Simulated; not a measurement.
All numbers below come from DFT PBE, scalar-relativistic, plane waves, PAW, and for the lanthanide a 4f-in-core norm-conserving potential. All cells share a 690 eV cutoff and Γ-centred k meshes spaced at most about 0.3 Å⁻¹ (about 0.25 or finer for metals, 2π included). No spin polarisation in the final relaxations.

Temperature and zero-point effects are left out. All come from trial cells, and lower structures may exist.

Problem. Which of these relaxed structures of TbCu2C is the lowest in energy?
1.

Space group R-3m:H (No. 166). a = 4.755 Å, b = 4.755 Å, c = 9.670 Å, α = 90.00°, β = 90.00°, γ = 120.00°
```csv
atom,site,symmetry,x,y,z
Tb,3b,-3m,0.3333,0.6667,0.1667
Cu,6c,3m,0.3333,0.6667,0.4743
C,3a,-3m,0.0000,0.0000,0.0000
```

2.

Space group P6/mmm (No. 191). a = 3.916 Å, b = 3.916 Å, c = 4.721 Å, α = 90.00°, β = 90.00°, γ = 120.00°
| atom | site | symmetry | x | y | z |
| --- | --- | --- | --- | --- | --- |
| Tb | 1b | 6/mmm | 0.0000 | 0.0000 | 0.5000 |
| Cu | 2c | -6m2 | 0.3333 | 0.6667 | 0.0000 |
| C | 1a | 6/mmm | 0.0000 | 0.0000 | 0.0000 |

3.

Space group P4/mmm (No. 123). a = 3.513 Å, b = 3.513 Å, c = 4.924 Å, α = 90.00°, β = 90.00°, γ = 90.00°
| atom | site | symmetry | x | y | z |
| --- | --- | --- | --- | --- | --- |
| Tb | 1a | 4/mmm | 0.0000 | 0.0000 | 0.0000 |
| Cu | 2e | mmm. | 0.0000 | 0.5000 | 0.5000 |
| C | 1c | 4/mmm | 0.5000 | 0.5000 | 0.0000 |

4.

Space group P4/mmm (No. 123). a = 3.806 Å, b = 3.806 Å, c = 4.499 Å, α = 90.00°, β = 90.00°, γ = 90.00°
```tsv
atom	site	symmetry	x	y	z
Tb	1d	4/mmm	0.5000	0.5000	0.5000
Cu	2f	mmm.	0.5000	0.0000	0.0000
C	1a	4/mmm	0.0000	0.0000	0.0000
```

Solution. 4. It has space group P4/mmm (No. 123); the next, 2, with space group P6/mmm (No. 191), lies 40 meV/atom higher. Counting Cu or Tb atoms around C (for each partner element, those within 1.25 times its shortest distance or 1.15 times the sum of covalent radii, where it is the nearest in units of that sum or under 1.3; a plus sign parts groups by distance over the sum of covalent radii), the lowest has C 4+8 and the next has C 2+6. Even the lowest lies +0.33 eV/atom against the elements.

Cells relaxed within their symmetry can be saddle points. Some structure types and database cells were kept out of the candidates from the start, so a known form may be missing.

The lanthanide is trivalent by construction, without f bands, f moments or other valences. The reference runs of the other elements, and any phases without the lanthanide, used 420 eV, which shifts energies against them by under 10 meV/atom. The lanthanide's reference is the lowest of its hcp, dhcp and fcc cells.

Run times: 4 of the runs behind this (PBE cell relaxation; inputs of 4 atoms) took 4 to 18 min of wall time each, on one thread of Intel Xeon at 2.5 GHz (Skylake/Cascade Lake). Launch command: `dft run input.yaml --threads 1 --pin off --max-ram 2560MiB --backend cpu --events-out ev --progress --plain --runs-dir out`. The hosts were shared, so the times are rough. The program was a development build.
